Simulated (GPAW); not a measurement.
The system is Te2Os.

```
Os Te
1.0
     0.00000    3.35547    3.35547
     3.35547    0.00000    3.35547
     3.35547    3.35547    0.00000
Os Te
1 2
Direct
  0.00000 0.00000 0.00000
  0.25000 0.25000 0.25000
  0.75000 0.75000 0.75000
```

The cell comes from a database or a generator and needn't be the stable form of this composition.

Program: GPAW 26.7.0. Alike in all runs: task band structure; no spin polarisation; cell as given; k mesh 7 × 7 × 7; cutoff (eV) 600; smearing fermi-dirac 0.05 eV.

**Question.** Order these runs on this cell by their pressure, lowest first.
A. level r2SCAN; potentials or basis GPAW PAW data sets (gpaw-data 1.2.1), pw
B. level PBEsol; potentials or basis PAW data sets generated in the run's folder for this functional, pw
C. level revPBE; potentials or basis the program's PAW data sets (release 1.2.1) made for this functional, pw
D. level LDA; potentials or basis the program's PAW data sets (release 1.2.1) made for this functional, pw
E. level BLYP; potentials or basis PAW data sets generated in the run's folder for this functional, pw; eigensolver davidson

**Answer.** D (-14.5 GPa), B (-12.6 GPa), A (-9.7 GPa), C (-7.2 GPa), E (-1.9 GPa).

Caveats: the PAW data sets were made with another functional, which shifts forces and pressure a little (some runs).

Wall times with 3 atoms in the input: revPBE band structure, 51 s; LDA band structure, 52 s; PBEsol band structure, 54 s; BLYP band structure, 61 s; r2SCAN band structure, 2.6 min. They ran on one thread of Intel Xeon 6975P-C (Granite Rapids). The times give a sense of scale, and aren't a controlled comparison. The hosts were shared, so the times are rough.
